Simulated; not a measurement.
# Hf2S: from a guess to a relaxed structure, part 2 of 2

The task: take a trial cell of Hf2S to zero force and stress.

DFT PBE, scalar-relativistic, plane waves, PAW.

### Step 4. Final relaxation

The end of the coarse run is made exact in the group found at a tolerance of 0.06 Å and reduced to its primitive cell.

The input, input.yaml:

```yaml
crystal:
  lattice:
    - [3.1351791098, -3.7789005472, 0.0]
    - [3.1351791098, 3.7789005472, 0.0]
    - [0.0, 0.0, 3.1488454341]
  atoms:
    - { symbol: Hf, position: [0.0, 0.5, 0.0] }
    - { symbol: Hf, position: [0.5, 0.0, 0.0] }
    - { symbol: S, position: [0.5, 0.5, 0.0] }
basis:
  ecutwfc: 420
kpoints:
  mp_grid: { grid: [10, 10, 14] }
hamiltonian:
  xc: pbe
scf:
  occupations: { method: gaussian, width: 0.1 }
output:
  forces: true
  stress: true
  eigenvalues: true
relax:
  adjacent_minimum: "off"
  f_tol: 0.01
  max_steps: 80
  cell: { stress_tol: 0.05 }
```

Run with:

```bash
> dft run input.yaml --threads 1 --pin off --max-ram 2560MiB --backend cpu --events-out ev --progress --plain --runs-dir out
```

The program printed:

```text
Warning: RAYON_NUM_THREADS=1 ignored (pool sized by the plan → 1); use --threads N
Engine: dft, x86_64-unknown-linux-gnu
Pseudopotentials: kind: paw
Pseudopotential: Hf, paw, valence charge 26, recommended cutoff 420 eV (normal), Hf.paw
Pseudopotential: S, paw, valence charge 6, recommended cutoff 420 eV (normal), S.paw
Functional definition: PBE
  parameter kappa = 0.804
  parameter beta = 0.06672455060314922
  exchange = pbe_x(kappa = kappa, mu = beta*pi^2/3)
  correlation = pbe_c(beta = beta)
Crystal: 3 atoms, lattice volume = 74.612 Å³
Basis set: ecut = 420 eV, 1469 PW (Γ), exchange–correlation on 72×72×48 points (8 copies of the dense FFT grid, shifted against one another)
Bands: 35, of which v1, the nominal top of the filled ones, is band 29 counted from 1 (28 counted from 0)
Symmetry: 8 space group operations
Space group: Cmmm (ITA 65), of the structure as read, at distance tolerance 4.2e-5 Å
k-points: 248 of 1400
Non-local potential: Hf, projectors of the file, l = 0: 3, l = 1: 2, l = 2: 2, l = 3: 3
Non-local potential: S, projectors of the file, l = 0: 2, l = 1: 2, l = 2: 2
PAW form: soft (Blöchl's): semilocal exchange-correlation on the pseudo side does not see the compensation charge
PAW one-centre angular grid: Hf, 590 points (default); XC on 64 Gauss nodes
PAW one-centre angular grid: S, 110 points (default); XC on 64 Gauss nodes
Initial density: superposition of atomic densities (neutral atoms: chi_scale 0, normalization atom), corrected by the library's trained network
Initial wavefunctions: pseudopotential atomic-orbital guess
Functional: x = pbe(κ = 0.804, μ = 0.2195149727645171), c = pbe(β = 0.06672455060314922)
SCF iter   1: F=—  HF=-32344.743665 eV  |F-HF|=—  |Δ(HF+E_count)|=         —  Δρ=5.16e-3  dr2=4.03e-2  ethr=1.77e-3  ⟨swp⟩=5.2  Hψ=30093  notcnv=0  defer=1
preconditioner: auto → Kerker (q_TF=auto, 2.616 Å⁻¹)  [metal: Δε(μ)=0.007 eV  Ē_g=16.532 eV  σ=0.100 eV  W_gap=0.04  n_scr=26 (ndim 8)  ℏωp=31.6 eV  f_vac=0.000  D(μ)=2.82/eV (n_scr^D=26)]
SCF iter   2: F=—  HF=-32344.736581 eV  |F-HF|=—  |Δ(HF+E_count)|=   7.08e-3  Δρ=3.04e-3  dr2=1.63e-2  ethr=6.95e-5  ⟨swp⟩=1.8  Hψ=10943  notcnv=0  defer=2
SCF iter   3: F=—  HF=-32344.732573 eV  |F-HF|=—  |Δ(HF+E_count)|=   4.01e-3  Δρ=6.66e-4  dr2=8.96e-4  ethr=2.82e-5  ⟨swp⟩=2.0  Hψ=13615  notcnv=0  defer=2
SCF iter   4: F=—  HF=-32344.732373 eV  |F-HF|=—  |Δ(HF+E_count)|=   2.00e-4  Δρ=2.59e-4  dr2=1.30e-4  ethr=1.55e-6  ⟨swp⟩=2.0  Hψ=9539  notcnv=0  defer=2
SCF iter   5: F=—  HF=-32344.732370 eV  |F-HF|=—  |Δ(HF+E_count)|=   3.16e-6  Δρ=1.58e-4  dr2=2.85e-5  ethr=2.23e-7  ⟨swp⟩=2.0  Hψ=14738  notcnv=0  defer=2
SCF iter   6: F=—  HF=-32344.732370 eV  |F-HF|=—  |Δ(HF+E_count)|=   1.64e-7  Δρ=8.30e-5  dr2=5.29e-6  ethr=4.92e-8  ⟨swp⟩=2.0  Hψ=15687  notcnv=0  defer=2
SCF iter   7: F=—  HF=-32344.732370 eV  |F-HF|=—  |Δ(HF+E_count)|=   4.97e-7  Δρ=1.97e-5  dr2=3.09e-7  ethr=9.13e-9  ⟨swp⟩=3.0  Hψ=15918  notcnv=0  defer=2
SCF iter   8: F=-32344.732371 eV  HF=-32344.732371 eV  |F-HF|=8.26e-9  |Δ(HF+E_count)|=   1.00e-7  Δρ=4.33e-6  dr2=2.07e-8  ethr=1.72e-10  ⟨swp⟩=7.8  Hψ=35368  notcnv=0
the search or the solves at the SCF's close seem to have found levels that the self-consistency loop had missed (the run counts 1). By its estimate they hold under 1e-12 electrons; where the run keeps them, the occupations were computed again with them
SCF 1 converged in 8 iterations: F = -32344.732371 eV  dr2 = 2.07e-8
relax step   1: F+E_penalty+E_count = -32344.73237058 eV  Δ(F+E_penalty+E_count) = +0.000e0 eV  max|allowed force component| = 6.732e-29 eV/Å  Δτ_max = 0.0000 Å  P = -0.734 GPa  Ω = 74.612 Å³  (8 SCF iters, dr2 threshold 1.00e-7 eV, accepted)
Crystal: 3 atoms, lattice volume = 73.108 Å³
Basis set: ecut = 420 eV, 1441 PW (Γ), exchange–correlation on 72×72×48 points (8 copies of the dense FFT grid, shifted against one another)
Initial density: handed on by an earlier stage of this run
Initial wavefunctions: those handed on with the density
iter 1 solved again at ethr=2.33e-5 eV; its pass at ethr=3.10e-3 eV (dr2=1.35e-2 eV) is discarded
SCF iter   1: F=—  HF=-32344.742151 eV  |F-HF|=—  |Δ(HF+E_count)|=         —  Δρ=3.23e-3  dr2=1.42e-2  ethr=2.33e-5  ⟨swp⟩=1.1  Hψ=43625  notcnv=0
preconditioner: auto → Kerker (q_TF=auto, 2.625 Å⁻¹)  [metal: Δε(μ)=0.004 eV  Ē_g=16.504 eV  σ=0.100 eV  W_gap=0.02  n_scr=22 (ndim 8)  ℏωp=31.9 eV  f_vac=0.001  D(μ)=2.74/eV (n_scr^D=22)]
SCF iter   2: F=—  HF=-32344.739569 eV  |F-HF|=—  |Δ(HF+E_count)|=   2.58e-3  Δρ=1.99e-3  dr2=6.10e-3  ethr=2.33e-5  ⟨swp⟩=1.2  Hψ=8738  notcnv=0
SCF iter   3: F=—  HF=-32344.737818 eV  |F-HF|=—  |Δ(HF+E_count)|=   1.75e-3  Δρ=4.93e-4  dr2=3.00e-4  ethr=1.05e-5  ⟨swp⟩=2.0  Hψ=13901  notcnv=0
SCF iter   4: F=—  HF=-32344.737565 eV  |F-HF|=—  |Δ(HF+E_count)|=   2.54e-4  Δρ=3.50e-4  dr2=1.47e-4  ethr=5.18e-7  ⟨swp⟩=2.0  Hψ=15847  notcnv=0
SCF iter   5: F=—  HF=-32344.737570 eV  |F-HF|=—  |Δ(HF+E_count)|=   5.56e-6  Δρ=1.11e-4  dr2=1.27e-5  ethr=2.54e-7  ⟨swp⟩=2.0  Hψ=9757  notcnv=0
SCF iter   6: F=—  HF=-32344.737568 eV  |F-HF|=—  |Δ(HF+E_count)|=   2.59e-6  Δρ=3.36e-5  dr2=1.06e-6  ethr=2.19e-8  ⟨swp⟩=2.0  Hψ=15892  notcnv=0
SCF iter   7: F=-32344.737568 eV  HF=-32344.737568 eV  |F-HF|=7.20e-8  |Δ(HF+E_count)|=   2.00e-7  Δρ=9.42e-6  dr2=1.02e-7  ethr=5.17e-10  ⟨swp⟩=6.3  Hψ=42357  notcnv=0
SCF 2 converged in 7 iterations: F = -32344.737568 eV  dr2 = 1.02e-7
relax step   2: F+E_penalty+E_count = -32344.73756763 eV  Δ(F+E_penalty+E_count) = -5.197e-3 eV  max|allowed force component| = 3.366e-29 eV/Å  Δτ_max = 0.0000 Å  P = +1.131 GPa  Ω = 73.108 Å³  energy of the carried Pulay correction = +2.967e-4 eV  (7 SCF iters, dr2 threshold 3.00e-7 eV, accepted)
Crystal: 3 atoms, lattice volume = 73.961 Å³
Basis set: ecut = 420 eV, 1461 PW (Γ), exchange–correlation on 72×72×48 points (8 copies of the dense FFT grid, shifted against one another)
iter 1 solved again at ethr=1.60e-6 eV; its pass at ethr=3.10e-3 eV (dr2=9.27e-4 eV) is discarded
SCF iter   1: F=—  HF=-32344.740240 eV  |F-HF|=—  |Δ(HF+E_count)|=         —  Δρ=7.68e-4  dr2=7.56e-4  ethr=1.60e-6  ⟨swp⟩=2.1  Hψ=42432  notcnv=0
preconditioner: auto → Kerker (q_TF=auto, 2.620 Å⁻¹)  [metal: Δε(μ)=0.003 eV  Ē_g=16.500 eV  σ=0.100 eV  W_gap=0.02  n_scr=22 (ndim 8)  ℏωp=31.7 eV  f_vac=0.002  D(μ)=2.84/eV (n_scr^D=26)]
SCF iter   2: F=—  HF=-32344.740114 eV  |F-HF|=—  |Δ(HF+E_count)|=   1.26e-4  Δρ=4.79e-4  dr2=3.34e-4  ethr=1.30e-6  ⟨swp⟩=1.2  Hψ=8722  notcnv=0
SCF iter   3: F=—  HF=-32344.740018 eV  |F-HF|=—  |Δ(HF+E_count)|=   9.63e-5  Δρ=9.56e-5  dr2=1.22e-5  ethr=5.75e-7  ⟨swp⟩=2.0  Hψ=12381  notcnv=0
SCF iter   4: F=—  HF=-32344.740043 eV  |F-HF|=—  |Δ(HF+E_count)|=   2.49e-5  Δρ=5.21e-5  dr2=2.42e-6  ethr=2.10e-8  ⟨swp⟩=2.0  Hψ=14912  notcnv=0
SCF iter   5: F=—  HF=-32344.740039 eV  |F-HF|=—  |Δ(HF+E_count)|=   3.51e-6  Δρ=2.93e-5  dr2=5.84e-7  ethr=4.17e-9  ⟨swp⟩=2.0  Hψ=15921  notcnv=0
SCF iter   6: F=-32344.740039 eV  HF=-32344.740039 eV  |F-HF|=8.99e-9  |Δ(HF+E_count)|=   1.39e-7  Δρ=7.57e-6  dr2=4.49e-8  ethr=5.17e-10  ⟨swp⟩=5.1  Hψ=34660  notcnv=0
SCF 3 converged in 6 iterations: F = -32344.740039 eV  dr2 = 4.49e-8
relax step   3: F+E_penalty+E_count = -32344.74003927 eV  Δ(F+E_penalty+E_count) = -2.472e-3 eV  max|allowed force component| = 9.466e-30 eV/Å  Δτ_max = 0.0000 Å  P = +0.339 GPa  Ω = 73.961 Å³  energy of the carried Pulay correction = +1.465e-4 eV  (6 SCF iters, dr2 threshold 3.00e-7 eV, accepted)
Crystal: 3 atoms, lattice volume = 74.050 Å³
iter 1 solved again at ethr=2.16e-7 eV; its pass at ethr=3.10e-3 eV (dr2=1.26e-4 eV) is discarded
SCF iter   1: F=—  HF=-32344.740906 eV  |F-HF|=—  |Δ(HF+E_count)|=         —  Δρ=3.78e-4  dr2=1.49e-4  ethr=2.16e-7  ⟨swp⟩=2.6  Hψ=42286  notcnv=0
preconditioner: auto → Kerker (q_TF=auto, 2.619 Å⁻¹)  [metal: Δε(μ)=0.001 eV  Ē_g=16.495 eV  σ=0.100 eV  W_gap=0.00  n_scr=22 (ndim 8)  ℏωp=31.7 eV  f_vac=0.002  D(μ)=2.82/eV (n_scr^D=26)]
SCF iter   2: F=—  HF=-32344.740900 eV  |F-HF|=—  |Δ(HF+E_count)|=   6.17e-6  Δρ=2.29e-4  dr2=6.26e-5  ethr=2.16e-7  ⟨swp⟩=1.2  Hψ=8724  notcnv=0
SCF iter   3: F=—  HF=-32344.740880 eV  |F-HF|=—  |Δ(HF+E_count)|=   1.98e-5  Δρ=4.30e-5  dr2=2.56e-6  ethr=1.08e-7  ⟨swp⟩=2.0  Hψ=13913  notcnv=0
SCF iter   4: F=—  HF=-32344.740878 eV  |F-HF|=—  |Δ(HF+E_count)|=   1.85e-6  Δρ=3.30e-5  dr2=1.10e-6  ethr=4.41e-9  ⟨swp⟩=2.0  Hψ=15913  notcnv=0
SCF iter   5: F=-32344.740878 eV  HF=-32344.740878 eV  |F-HF|=7.09e-8  |Δ(HF+E_count)|=   2.08e-7  Δρ=1.10e-5  dr2=1.19e-7  ethr=5.17e-10  ⟨swp⟩=4.1  Hψ=34583  notcnv=0
SCF 4 converged in 5 iterations: F = -32344.740878 eV  dr2 = 1.19e-7
relax step   4: F+E_penalty+E_count = -32344.74087803 eV  Δ(F+E_penalty+E_count) = -8.388e-4 eV  max|allowed force component| = 6.732e-29 eV/Å  Δτ_max = 0.0000 Å  P = +0.191 GPa  Ω = 74.050 Å³  energy of the carried Pulay correction = +1.326e-4 eV  (5 SCF iters, dr2 threshold 3.00e-7 eV, accepted)
Crystal: 3 atoms, lattice volume = 74.165 Å³
iter 1 solved again at ethr=3.84e-7 eV; its pass at ethr=3.10e-3 eV (dr2=2.23e-4 eV) is discarded
SCF iter   1: F=—  HF=-32344.741361 eV  |F-HF|=—  |Δ(HF+E_count)|=         —  Δρ=4.94e-4  dr2=2.62e-4  ethr=3.84e-7  ⟨swp⟩=2.8  Hψ=43722  notcnv=0
preconditioner: auto → Kerker (q_TF=auto, 2.619 Å⁻¹)  [metal: Δε(μ)=0.011 eV  Ē_g=16.491 eV  σ=0.100 eV  W_gap=0.06  n_scr=22 (ndim 8)  ℏωp=31.7 eV  f_vac=0.003  D(μ)=2.81/eV (n_scr^D=22)]
SCF iter   2: F=—  HF=-32344.741333 eV  |F-HF|=—  |Δ(HF+E_count)|=   2.87e-5  Δρ=3.02e-4  dr2=1.13e-4  ethr=3.84e-7  ⟨swp⟩=1.1  Hψ=8704  notcnv=0
SCF iter   3: F=—  HF=-32344.741295 eV  |F-HF|=—  |Δ(HF+E_count)|=   3.77e-5  Δρ=5.30e-5  dr2=3.85e-6  ethr=1.96e-7  ⟨swp⟩=2.0  Hψ=13913  notcnv=0
SCF iter   4: F=—  HF=-32344.741295 eV  |F-HF|=—  |Δ(HF+E_count)|=   7.71e-8  Δρ=3.67e-5  dr2=1.13e-6  ethr=6.64e-9  ⟨swp⟩=2.0  Hψ=15923  notcnv=0
SCF iter   5: F=-32344.741293 eV  HF=-32344.741294 eV  |F-HF|=3.70e-8  |Δ(HF+E_count)|=   1.36e-6  Δρ=1.49e-5  dr2=2.19e-7  ethr=5.17e-10  ⟨swp⟩=3.8  Hψ=40922  notcnv=0
SCF 5 converged in 5 iterations: F = -32344.741293 eV  dr2 = 2.19e-7
relax step   5: F+E_penalty+E_count = -32344.74129348 eV  Δ(F+E_penalty+E_count) = -4.155e-4 eV  max|allowed force component| = 1.893e-29 eV/Å  Δτ_max = 0.0000 Å  P = +0.003 GPa  Ω = 74.165 Å³  energy of the carried Pulay correction = +1.150e-4 eV  (5 SCF iters, dr2 threshold 3.00e-7 eV, accepted)
Initial wavefunctions: pseudopotential atomic-orbital guess (no wavefunctions were taken with the density)
iter 1 solved again at ethr=8.32e-8 eV; its pass at ethr=3.10e-3 eV (dr2=4.83e-5 eV) is discarded
SCF iter   1: F=—  HF=-32344.741180 eV  |F-HF|=—  |Δ(HF+E_count)|=         —  Δρ=2.21e-5  dr2=2.31e-7  ethr=8.32e-8  ⟨swp⟩=3.0  Hψ=53169  notcnv=0
preconditioner: auto → Kerker (q_TF=auto, 2.619 Å⁻¹)  [metal: Δε(μ)=0.011 eV  Ē_g=16.492 eV  σ=0.100 eV  W_gap=0.06  n_scr=22 (ndim 8)  ℏωp=31.7 eV  f_vac=0.003  D(μ)=2.81/eV (n_scr^D=22)]
SCF iter   2: F=—  HF=-32344.741205 eV  |F-HF|=—  |Δ(HF+E_count)|=   2.49e-5  Δρ=1.36e-5  dr2=1.30e-7  ethr=3.98e-10  ⟨swp⟩=2.0  Hψ=15532  notcnv=0
SCF iter   3: F=—  HF=-32344.741205 eV  |F-HF|=—  |Δ(HF+E_count)|=   1.00e-7  Δρ=5.28e-6  dr2=3.85e-8  ethr=2.23e-10  ⟨swp⟩=2.0  Hψ=13664  notcnv=0
SCF iter   4: F=—  HF=-32344.741205 eV  |F-HF|=—  |Δ(HF+E_count)|=   1.53e-8  Δρ=2.66e-6  dr2=9.83e-9  ethr=6.64e-11  ⟨swp⟩=2.0  Hψ=13885  notcnv=0
SCF iter   5: F=—  HF=-32344.741205 eV  |F-HF|=—  |Δ(HF+E_count)|=  8.80e-10  Δρ=8.08e-7  dr2=5.70e-10  ethr=1.69e-11  ⟨swp⟩=2.0  Hψ=9887  notcnv=0
SCF iter   6: F=—  HF=-32344.741205 eV  |F-HF|=—  |Δ(HF+E_count)|=  7.28e-11  Δρ=3.05e-7  dr2=9.29e-11  ethr=1.00e-12  ⟨swp⟩=2.0  Hψ=10123  notcnv=0
SCF iter   7: F=-32344.741205 eV  HF=-32344.741205 eV  |F-HF|=1.09e-11  |Δ(HF+E_count)|=  7.28e-12  Δρ=7.82e-8  dr2=6.95e-12  ethr=1.00e-12  ⟨swp⟩=5.6  Hψ=38912  notcnv=0
SCF 6 converged in 7 iterations: F = -32344.741205 eV  dr2 = 6.95e-12
relax step   6: F+E_penalty+E_count = -32344.74120525 eV  Δ(F+E_penalty+E_count) = +8.823e-5 eV  max|allowed force component| = 1.683e-29 eV/Å  Δτ_max = 0.0000 Å  P = +0.003 GPa  Ω = 74.165 Å³  stress off target by 1.82e-2 GPa  SCF on the basis re-selected at this cell (its energy is not comparable with the rows above)  (7 SCF iters)
basis re-selected at this cell: Δ(F+E_penalty+E_count) = +8.823e-5 eV, ΔP = -0.001 GPa vs the last step (what re-selecting the basis moved, of the pressure what is left beyond the Pulay correction that the steps carried, after the strain that the cell walked since its last selection, with what the two solves' SCF thresholds leave and, on support functions, any second-order correction that the steps lacked; it is no measure of the basis error at this ecutwfc). This SCF's stress stands 1.82e-2 GPa from its target on what of the cell is left free (relax.cell.stress_tol is 5.00e-2 GPa) and its largest allowed force component is 1.68e-29 eV/Å (relax.f_tol is 1.00e-2 eV/Å): within both
SCF converged after 7 iterations
Free energy (F): -32344.741205 eV
Harris-Foulkes:  -32344.741205 eV  (|F-HF|=1.09e-11)
Internal energy: -32344.727157 eV  (E = F + TS)
E sigma→0 (E₀):  -32344.734181 eV
Entropy (-TS):   -0.014048 eV (-4.683 meV/atom)
Fermi energy:    13.422481 eV
--- Per-component energies (eV) ---
  E_band       = -248.199899
  E_kinetic    = 954.783325
  E_local      = -12827.919322  (includes V_loc(G=0)·N_el)
  E_nonlocal   = -2460.872884
  E_hartree    = 5930.334969
  E_xc         = -695.842149
  E_vxc        = -618.079092  (∫ρ·V_xc dr)
  E_paw        = -14454.309150  (= ΣΔE_a)
  E_vpaw       = 2843.218175  (= ΣTr[D̂ρ^β])
  E_aug_tail   = -0.000001  (compensation charges beyond the density's cutoff)
  E_ewald      = -8790.901945
  E_smearing   = -0.014048  (= −TS)
  E_closure    = 0.000000  (closes the sum)
  Σ components = -32344.741205   (vs F -32344.741205, Δ=0.00e0)
--- Forces (eV/Å), atoms counted from 1 ---
  atom   1  Hf     0.00000000     0.00000000     0.00000000
  atom   2  Hf    -0.00000000     0.00000000     0.00000000
  atom   3  S      0.00000000    -0.00000000     0.00000000
  max |Σ_I F_I| component: 2.52e-29 eV/Å
--- Stress (GPa, compression-positive) ---
       -0.007832       0.000000      -0.000000
        0.000000       0.018199       0.000000
       -0.000000       0.000000      -0.001961
  P = ⅓ Tr σ = 0.0028 GPa (0.028 kbar)
--- Band table (eV; the first three rows and the last of 248) ---
  k-point 0: bands = ["-48.8816", "-48.8490", "-17.8041", "-17.6928", "-17.6576", "-17.2984", "-17.2434", "-17.1805", "-1.3484", "1.1087", "1.1089", "1.1298", "1.1364", "1.1534", "1.1608", "1.1636", "1.1648", "1.1804", "1.1841", "1.2011", "1.2151", "1.2328", "1.2350", "9.2997", "9.3021", "9.3577", "11.6235", "12.1582", "12.3332", "12.5455", "14.9184", "15.4641", "16.4833", "16.9989", "17.0411"]
  k-point 1: bands = ["-48.8805", "-48.8480", "-17.8014", "-17.6906", "-17.6553", "-17.3211", "-17.2648", "-17.1786", "-1.3118", "1.1100", "1.1102", "1.1286", "1.1352", "1.1542", "1.1615", "1.1630", "1.1654", "1.1800", "1.1843", "1.1993", "1.2152", "1.2333", "1.2334", "9.3312", "9.3835", "9.3861", "11.6536", "12.0031", "12.3498", "12.7643", "14.9367", "15.0498", "16.1768", "16.4844", "17.4385"]
  k-point 2: bands = ["-48.8775", "-48.8450", "-17.7941", "-17.6843", "-17.6491", "-17.3840", "-17.3246", "-17.1735", "-1.2067", "1.1135", "1.1140", "1.1250", "1.1317", "1.1563", "1.1613", "1.1635", "1.1672", "1.1788", "1.1849", "1.1943", "1.2156", "1.2290", "1.2353", "9.4239", "9.4601", "9.5852", "11.3970", "11.7812", "12.9155", "13.1437", "14.2567", "14.9893", "15.4809", "15.8767", "17.4858"]
  k-point 247: bands = ["-48.8583", "-48.8290", "-17.8172", "-17.7322", "-17.6696", "-17.6513", "-17.5793", "-17.1383", "0.3672", "1.1067", "1.1068", "1.1315", "1.1393", "1.1577", "1.1684", "1.1699", "1.1739", "1.1913", "1.1920", "1.2099", "1.2211", "1.2505", "1.5092", "7.0014", "7.3256", "7.8752", "11.7416", "13.0438", "14.6247", "14.7948", "15.9735", "16.0242", "16.1125", "16.2277", "16.3591"]
--- Relaxed structure (5 steps of the walk, 5 accepted, 1 SCFs on fresh bases) ---
  F+E_penalty+E_count = -32344.74120525 eV   max|allowed force component| = 1.683e-29 eV/Å   (the final SCF, on the basis selected at the relaxed cell)
  cell:  # Å, volume = 74.1645 Å³
    - [3.0673974454079516, -3.8428680112922313, 0.0]
    - [3.0673974454079516, 3.8428680112922313, 0.0]
    - [0.0, 0.0, 3.1458695596981228]
  atoms:
    - { symbol: Hf, position: [-2.7755575615628914e-17, 0.5, 0.0] }
    - { symbol: Hf, position: [0.5, -2.7755575615628914e-17, 0.0] }
    - { symbol: S, position: [0.49999999999999994, 0.49999999999999994, 0.0] }
```

Wall time 3.2 min (1 thread of Intel Xeon Platinum 8259CL at 2.50GHz (Skylake/Cascade Lake), shared host); peak memory 0.78 GiB.

Step by step:

```
step  E - E(step 1) (eV/cell)  largest force component (eV/Å)  pressure (GPa)  volume (Å³)
   1                   0.0000                          0.0000           -0.73        74.61
   2                  -0.0052                          0.0000            1.13        73.11
   3                  -0.0077                          0.0000            0.34        73.96
   4                  -0.0085                          0.0000            0.19        74.05
   5                  -0.0089                          0.0000            0.00        74.16
   6                  -0.0088                          0.0000            0.00        74.16
```

Step 1 is the start. Step 6 repeats the geometry before it on a plane-wave basis chosen anew for that cell, so its energy need not be comparable with the rows above.

Lengths and angles in the start's conventional setting:

|  | before | after | change |
| --- | --- | --- | --- |
| a (Å) | 6.270 | 6.135 | -2.2 % |
| b (Å) | 7.558 | 7.686 | +1.7 % |
| c (Å) | 3.149 | 3.146 | -0.1 % |
| volume (Å³/atom) | 24.87 | 24.72 | -0.6 % |
| shortest distance (Å) | 2.455 | 2.458 | +0.1 % |
| space group (0.01 Å) | Cmmm | Cmmm | same |

Forces and stress were held to the start's 8 operations: a distortion of lower symmetry was not tested.

### Step 5. Variant: mp_grid.shift [0.5, 0.5, 0.5], n_extra_bands 2

The input, input.yaml:

```yaml
crystal:
  lattice:
    - [3.0673974454, -3.8428680113, 0.0]
    - [3.0673974454, 3.8428680113, 0.0]
    - [0.0, 0.0, 3.1458695597]
  atoms:
    - { symbol: Hf, position: [0.0, 0.5, 0.0] }
    - { symbol: Hf, position: [0.5, 0.0, 0.0] }
    - { symbol: S, position: [0.5, 0.5, 0.0] }
basis:
  ecutwfc: 420
kpoints:
  mp_grid: { grid: [10, 10, 14], shift: [0.5, 0.5, 0.5] }
hamiltonian:
  xc: pbe
scf:
  occupations: { method: gaussian, width: 0.1 }
  n_extra_bands: 2
output:
  forces: true
  eigenvalues: true
  stress: true
```

Run with:

```bash
> dft run input.yaml --threads 1 --pin off --max-ram 2560MiB --backend cpu --events-out ev --progress --plain --runs-dir out
```

The program printed, shortened:

```text
Warning: RAYON_NUM_THREADS=1 ignored (pool sized by the plan → 1); use --threads N
scf.n_extra_bands = 2 over 29 filled bands (N_el = 58.0): the run solves 31 bands
[...]
Pseudopotentials: kind: paw
Pseudopotential: Hf, paw, valence charge 26, recommended cutoff 420 eV (normal), Hf.paw
Pseudopotential: S, paw, valence charge 6, recommended cutoff 420 eV (normal), S.paw
Functional definition: PBE
[...]
Crystal: 3 atoms, lattice volume = 74.165 Å³
Basis set: ecut = 420 eV, 1461 PW (Γ), exchange–correlation on 72×72×48 points (8 copies of the dense FFT grid, shifted against one another)
Bands: 31, of which v1, the nominal top of the filled ones, is band 29 counted from 1 (28 counted from 0)
Symmetry: 8 space group operations
Space group: Cmmm (ITA 65), of the structure as read, at distance tolerance 4.2e-5 Å
k-points: 210 of 1400
[...]
SCF iter   1: F=—  HF=-32344.751891 eV  |F-HF|=—  |Δ(HF+E_count)|=         —  Δρ=4.75e-3  dr2=2.86e-2  ethr=1.77e-3  ⟨swp⟩=4.8  Hψ=21172  notcnv=0
[...]
SCF iter   8: F=-32344.744088 eV  HF=-32344.744088 eV  |F-HF|=3.00e-9  |Δ(HF+E_count)|=   5.68e-8  Δρ=3.66e-6  dr2=1.15e-8  ethr=1.72e-10  ⟨swp⟩=4.3  Hψ=25676  notcnv=0
[...]
SCF converged after 8 iterations
Free energy (F): -32344.744088 eV
[...]
E sigma→0 (E₀):  -32344.738207 eV
Entropy (-TS):   -0.011763 eV (-3.921 meV/atom)
Fermi energy:    13.413844 eV
[...]
--- Forces (eV/Å), atoms counted from 1 ---
  atom   1  Hf     0.00000000    -0.00000000     0.00000000
  atom   2  Hf     0.00000000     0.00000000     0.00000000
  atom   3  S      0.00000000     0.00000000     0.00000000
[...]
--- Stress (GPa, compression-positive) ---
        0.282047       0.000000       0.000000
        0.000000       0.132522       0.000000
        0.000000       0.000000       0.116205
  P = ⅓ Tr σ = 0.1769 GPa (1.769 kbar)
--- Band table (eV; the first three rows and the last of 210) ---
[...]
```

Run time: 24 s. Hardware: 1 thread of Intel Xeon Platinum 8259CL at 2.50GHz (Skylake/Cascade Lake), shared host; peak memory 0.65 GiB.

| run | ending | energy change | pressure (GPa) | gap (eV) | force (eV/Å) | cycles | time |
| --- | --- | --- | --- | --- | --- | --- | --- |
| step 4 | converged | 0 | 0.0 | 0.00 | 0.00 | - | 3.2 min |
| variant | converged | -1.0 meV/atom | 0.2 | 0.00 | 0.00 | 8 | 24 s |

Changing the k-point mesh and band count moves the energy by -1.0 meV/atom. The energy is not variational in the mesh, so the sign tells nothing.

### Step 6. Summary of results

The summary covers parts 1 to 2. Changes of volume or cell count from the first structure of part 1.

| quantity | value |
| --- | --- |
| symmetry at the end (tolerance 0.05 Å) | space group Cmmm (No. 65) |
| conventional cell | a = 6.135 Å, b = 7.686 Å, c = 3.146 Å, α = 90.00°, β = 90.00°, γ = 90.00° |
| volume | 24.72 Å³/atom |
| energy over the elements | +0.02 eV/atom |
| gap on the mesh | none (metal) |

What this shows: The symmetry goes from space group P2/m (No. 10) to space group Cmmm (No. 65), and the volume per atom shrinks by 1.2 % from the first guess. The formation energy of this structure is too near zero to say whether it is bound against the elements. No finished test with a distortion of lower symmetry is shown, so the end may be a saddle point. The runs treat Hf without spin-orbit coupling.
